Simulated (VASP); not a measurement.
Crystal: AlRu.

```
Al Ru
1.0
     2.85071    0.00000    0.00000
     0.00000    2.85071    0.00000
     0.00000    0.00000    3.86603
Al Ru
1 1
Direct
  0.50000 0.50000 0.50000
  0.00000 0.00000 0.00000
```

The cell was built by a generator and needn't be a form met in nature.

```yaml
Program: VASP 6.6.1
Task: relaxation of cell and atoms
Functional: RPBE
Potentials_or_basis: VASP PAW PBE potentials, release 64 (Al, Ru_pv)
Cutoff: 600 eV
k_mesh: 9 × 9 × 7
Occupations: methfessel-paxton, width 0.2 eV
Spin: no spin polarisation
```

At the start: pressure -14.5 GPa; volume 15.71 Å³/atom.

**Question.** Where does the relaxation end?

**Answer.** Over 12 steps the energy falls by 366.4 meV/atom and the volume is 13.76 Å³/atom (-12.4 %); space group Pm-3m (No. 221, to 0.05 Å).

Step by step:
| step | energy change (eV) | largest force (eV/Å) | pressure (GPa) | volume (Å³) |
| --- | --- | --- | --- | --- |
| 1 | 0.0000 | 0.0000 | -14.54 | 31.42 |
| 2 | -0.0636 | 0.0000 | 25.82 | 25.34 |
| 3 | -0.2097 | 0.0000 | 3.40 | 27.87 |
| 4 | -0.4222 | 0.0000 | 3.94 | 27.43 |
| 5 | -0.6209 | 0.0000 | 16.04 | 25.69 |
| 6 | -0.6868 | 0.0000 | 8.89 | 26.43 |
| 7 | -0.6896 | 0.0000 | 10.45 | 26.24 |
| 8 | -0.6532 | 0.0000 | -10.08 | 29.25 |
| 9 | -0.7316 | 0.0000 | 0.44 | 27.47 |
| 10 | -0.7316 | 0.0000 | 0.64 | 27.44 |
| 11 | -0.7327 | 0.0000 | 0.11 | 27.51 |
| 12 | -0.7327 | 0.0000 | 0.02 | 27.53 |

Final structure:
```cif
data_structure
_symmetry_space_group_name_H-M 'P 1'
_symmetry_Int_Tables_number 1
_cell_length_a 3.0283
_cell_length_b 3.0283
_cell_length_c 3.0015
_cell_angle_alpha 90.000
_cell_angle_beta 90.000
_cell_angle_gamma 90.000
_cell_volume 27.53
loop_
_atom_site_label
_atom_site_type_symbol
_atom_site_fract_x
_atom_site_fract_y
_atom_site_fract_z
_atom_site_occupancy
Al1 Al 0.50000 0.50000 0.50000 1
Ru1 Ru 0.00000 0.00000 0.00000 1
```

Caveat: the PAW data sets were made with another functional, which shifts forces and pressure a little.

Cost: the RPBE cell relaxation behind this (2 atoms in its input) took 3.7 min on one MPI rank of AMD EPYC 7R43 (Zen 3). Launch command: `mpirun -np 1 vasp_std > vasp.out`. The host was shared, so the time is rough.
